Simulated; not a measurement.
An input:

```yaml
crystal:
  lattice:
    - [2.5645808204, 0.0, 0.0]
    - [0.0, 2.5645808204, 0.0]
    - [0.0, 0.0, 2.5645808204]
  atoms:
    - { symbol: Ti, position: [0.0, 0.0, 0.0] }
hamiltonian:
  xc: pbesol
  pseudopotentials:
    kind: paw
    paw:
      Ti: "pseudopotentials/Ti.paw"
basis:
  ecutwfc: 420
  fft_grid_basis: typed
kpoints:
  mp_grid: { grid: [14, 14, 14], shift: [0, 0, 0] }
magnetization:
  spin_polarized: false
scf:
  occupations: { method: fermi_dirac, width: 0.1 }
  lower_state_search: "off"
output:
  stress: true
  write_density: true
  write_potential: true
  elf: true
  volumetric_format: npy
```

Terminal output

```
Warning: the record states the generating functional pbe (its physics header spells it `PBE`), which answers neither for hamiltonian.xc's functional nor for the pbesol family's — results may be inconsistent (PPs are generated against a specific XC)
Engine: dft, aarch64-unknown-linux-gnu
Pseudopotentials: kind: paw
Pseudopotential: Ti, paw, valence charge 12, recommended cutoff 420 eV (normal) 
Functional definition: PBEsol
  exchange = pbesol_x
  correlation = pbesol_c
Crystal: 1 atoms, lattice volume = 16.867 Å³
Basis set: ecut = 420 eV, 341 PW (Γ)
Bands: 10, of which v1, the nominal top of the filled ones, is band 6 counted from 1 (5 counted from 0)
Symmetry: 48 space group operations
Space group: Pm-3m (ITA 221), of the structure as read, at distance tolerance 2.6e-5 Å
k-points: 120 of 2744
Non-local potential: Ti, projectors of the file, l = 0: 3, l = 1: 2, l = 2: 3, l = 3: 1
PAW form: soft (Blöchl's): semilocal exchange-correlation on the pseudo side does not see the compensation charge
PAW frozen core: Ti, regenerated for the run's functional, and the local potential with it (the file was generated under x = pbe(κ = 0.804, μ = 0.2195149727645171), c = pbe(β = 0.06672455060314922))
PAW one-centre angular grid: Ti, 590 points (default); XC on 64 Gauss nodes
Initial density: superposition of atomic densities (neutral atoms: chi_scale 0, normalization atom), corrected by the library's trained network
Initial wavefunctions: pseudopotential atomic-orbital guess
Functional: x = pbesol(κ = 0.804, μ = 0.12345679012345678), c = pbesol(β = 0.046)
SCF iter   1: F=—  HF=-2473.084401 eV  |F-HF|=—  |Δ(HF+E_count)|=         —  Δρ=5.51e-3  dr2=4.81e-3  ethr=1.77e-3  ⟨swp⟩=4.7  Hψ=6574  notcnv=0
SCF iter   2: F=—  HF=-2473.083427 eV  |F-HF|=—  |Δ(HF+E_count)|=   9.74e-4  Δρ=3.43e-3  dr2=1.89e-3  ethr=4.01e-5  ⟨swp⟩=1.0  Hψ=2160  notcnv=0
SCF iter   3: F=—  HF=-2473.082910 eV  |F-HF|=—  |Δ(HF+E_count)|=   5.17e-4  Δρ=5.30e-4  dr2=4.71e-5  ethr=1.57e-5  ⟨swp⟩=1.3  Hψ=1264  notcnv=0
SCF iter   4: F=—  HF=-2473.082899 eV  |F-HF|=—  |Δ(HF+E_count)|=   1.10e-5  Δρ=3.15e-4  dr2=1.42e-5  ethr=3.93e-7  ⟨swp⟩=2.1  Hψ=1956  notcnv=0
SCF iter   5: F=—  HF=-2473.082897 eV  |F-HF|=—  |Δ(HF+E_count)|=   2.07e-6  Δρ=1.41e-4  dr2=2.77e-6  ethr=1.19e-7  ⟨swp⟩=2.0  Hψ=1392  notcnv=0
SCF iter   6: F=—  HF=-2473.082897 eV  |F-HF|=—  |Δ(HF+E_count)|=   5.63e-7  Δρ=3.09e-5  dr2=1.34e-7  ethr=2.31e-8  ⟨swp⟩=2.6  Hψ=1754  notcnv=0
SCF iter   7: F=-2473.082897 eV  HF=-2473.082897 eV  |F-HF|=1.15e-9  |Δ(HF+E_count)|=   2.77e-8  Δρ=3.36e-6  dr2=1.60e-9  ethr=8.33e-10  ⟨swp⟩=7.7  Hψ=7338  notcnv=0
SCF 1 converged in 7 iterations: F = -2473.082897 eV  dr2 = 1.60e-9
SCF converged after 7 iterations
Free energy (F): -2473.082897 eV
Harris-Foulkes:  -2473.082897 eV  (|F-HF|=1.15e-9)
Internal energy: -2473.016204 eV  (E = F + TS)
E sigma→0 (E₀):  -2473.049550 eV
Entropy (-TS):   -0.066693 eV (-66.693 meV/atom)
Fermi energy:    13.509338 eV
--- Per-component energies (eV) ---
  E_band       = -150.235460
  E_kinetic    = 275.786772
  E_local      = -842.493297  (includes V_loc(G=0)·N_el)
  E_nonlocal   = 11.828176
  E_hartree    = 349.851007
  E_xc         = -96.987363
  E_vxc        = -121.915704  (∫ρ·V_xc dr)
  E_paw        = -1024.116293  (= ΣΔE_a)
  E_vpaw       = -173.145063  (= ΣTr[D̂ρ^β])
  E_aug_tail   = 0.000132  (compensation charges beyond the density's cutoff)
  E_ewald      = -1147.024722
  E_core_change = 0.139384  (= ΣΔE_core)
  E_smearing   = -0.066693  (= −TS)
  E_closure    = -0.000000  (closes the sum)
  Σ components = -2473.082897   (vs F -2473.082897, Δ=0.00e0)
--- Stress (GPa, compression-positive) ---
        3.409926      -0.000000      -0.000000
        0.000000       3.409926       0.000000
        0.000000       0.000000       3.409926
  P = ⅓ Tr σ = 3.4099 GPa (34.099 kbar)
--- Band table (eV; the first three rows and the last of 120) ---
  k-point 0: bands = ["-42.6989", "-18.4590", "-18.4590", "-18.4590", "7.6546", "12.0422", "12.0422", "17.8318", "17.8318", "17.8318"]
  k-point 1: bands = ["-42.6904", "-18.5179", "-18.4539", "-18.4539", "7.7972", "12.0784", "12.1532", "17.7033", "17.7033", "17.8413"]
  k-point 2: bands = ["-42.6664", "-18.6813", "-18.4399", "-18.4399", "8.2070", "12.1815", "12.4660", "17.3610", "17.3610", "17.8679"]
  k-point 119: bands = ["-42.1983", "-19.2534", "-19.2534", "-19.2534", "12.1071", "12.1071", "12.1071", "19.2455", "19.2455", "22.6682"]
```

Run time: the PBEsol equation of state behind this took 0.93 s on 2 threads of Arm Neoverse V2. The host was shared, so the time is rough. The program was a development build.
